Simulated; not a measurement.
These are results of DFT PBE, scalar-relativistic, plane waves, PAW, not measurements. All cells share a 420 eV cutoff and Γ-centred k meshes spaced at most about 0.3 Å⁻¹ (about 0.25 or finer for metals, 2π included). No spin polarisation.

All energies are static (0 K, no zero-point motion).

Two relaxed structures of MgHgBr3:

A.

Space group P-62m (No. 189). a = 7.667 Å, b = 7.667 Å, c = 5.423 Å, α = 90.00°, β = 90.00°, γ = 120.00°
| atom | site | symmetry | x | y | z |
| --- | --- | --- | --- | --- | --- |
| Mg | 1b | -62m | 0.0000 | 0.0000 | 0.5000 |
| Hg | 1a | -62m | 0.0000 | 0.0000 | 0.0000 |
| Br | 3f | m2m | 0.3365 | 0.0000 | 0.0000 |

B.

Space group Pm-3m (No. 221). a = 5.295 Å, b = 5.295 Å, c = 5.295 Å, α = 90.00°, β = 90.00°, γ = 90.00°
| atom | site | symmetry | x | y | z |
| --- | --- | --- | --- | --- | --- |
| Mg | 1b | m-3m | 0.5000 | 0.5000 | 0.5000 |
| Hg | 1a | m-3m | 0.0000 | 0.0000 | 0.0000 |
| Br | 3c | 4/mm.m | 0.5000 | 0.0000 | 0.5000 |

Question: Which would you expect to be lower, and how large is the difference?

Answer: B is lower, by 0.58 eV/atom. A has space group P-62m (No. 189), 55.2 Å³/atom and no gap on its mesh; B has the cubic perovskite type, space group Pm-3m (No. 221), 29.7 Å³/atom and no gap. Counting Br atoms around Hg and Mg (those within 1.25 times the shortest such distance or 1.15 times the sum of covalent radii; the shortest distance is added where it is long for a bond), A has Mg 6 from 3.7 Å, Hg 3 and B has Mg 6, Hg 12 from 3.7 Å. In A, Mg is surrounded by 2 Hg at 2.71 Å; around Hg lie 3 Br at 2.58 Å and 2 Mg at 2.71 Å; Br is surrounded by 1 Hg at 2.58 Å. In B, Mg has 6 Br at 2.65 Å; Hg is surrounded by 12 Br at 3.74 Å (long contacts); around Br lie 2 Mg at 2.65 Å, 4 Hg at 3.74 Å and 8 Br at 3.74 Å. Both come from invented guesses.

Weakly bound directions are ill-defined at this level, which has no dispersion term (P-62m), and this can change margins and order among such cells. These runs have no spin–orbit coupling, which can matter for Hg. In P-62m, Pm-3m an odd number of electrons in the primitive cell allows no gap without spin; a larger cell or a magnetic state could open one. Cells relaxed within their symmetry can be saddle points.
